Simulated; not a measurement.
## Ca2MgWO6 at a changed volume — Ca-43 NMR of the central transition

Cell: an entry of the Crystallography Open Database (COD), relaxed with PBE at fixed cell and then changed (volume scaled by 1.06).

```cif
data_Ca2MgWO6
_symmetry_space_group_name_H-M 'P2_1/c'
_symmetry_Int_Tables_number 14
_cell_length_a 5.5262
_cell_length_b 5.6567
_cell_length_c 9.6059
_cell_angle_alpha 90.000
_cell_angle_beta 125.028
_cell_angle_gamma 90.000
loop_
_atom_site_label
_atom_site_type_symbol
_atom_site_symmetry_multiplicity
_atom_site_Wyckoff_symbol
_atom_site_fract_x
_atom_site_fract_y
_atom_site_fract_z
Ca Ca 4 e 0.7640 0.9496 0.7523
Mg Mg 2 c 0.0000 0.5000 0.0000
W W 2 b 0.5000 0.0000 0.0000
O9 O 4 e 0.1682 0.1958 0.9550
O13 O 4 e 0.2575 0.7149 0.9494
O17 O 4 e 0.6493 0.9717 0.2407
```

One atom of each set is listed.

Level of theory: DFT, PBE, plane waves and PAW, scalar-relativistic, 420 eV cutoff, Γ-centred 5×4×3 k-points, Fermi–Dirac smearing 0.02 eV.

Ca-43 has I = 7/2 and Q = -40.80 mb (Pyykkö 2018); at 9.4 T its Larmor frequency is ν₀ = 27.0 MHz. Only the quadrupole interaction is simulated: positions count from each site's isotropic chemical shift, and J coupling is left out, as are shift anisotropy and dipolar coupling, which fast spinning averages.

(1) What does the Ca-43 spectrum (fast magic-angle spinning) show for each site?

## Answers

(1) 

| site | first shell | C_Q (MHz) | η | P_Q (MHz) | δ_QIS (ppm) | breadth (kHz) |
| --- | --- | --- | --- | --- | --- | --- |
| Ca | 8 O at 2.37–2.80 Å | 1.95 | 0.16 | 1.96 | -13.5 | 0.813 |

δ_QIS = −(ν_Q²/30ν₀²)[I(I+1) − 3/4](1 + η²/3) × 10⁶ ppm with ν_Q = 3|C_Q|/[2I(2I−1)]; it falls as 1/B₀² in ppm, and the breadth as 1/B₀ in kHz.

At this changed cell the PBE pressure is -6 GPa. The atoms aren't relaxed in the changed cell (largest force 0.7 eV/Å).

Run time: the run behind this (20 atoms in its input) needed 77 s on one thread of AMD EPYC 7R43 (Zen 3), with a peak memory of 0.9 GiB. Command: `dft run input.yaml --threads 1 --pin off --max-ram 3072MiB --backend cpu --events-out ev --progress --plain --runs-dir out`. The host was shared, and the program was a development build.
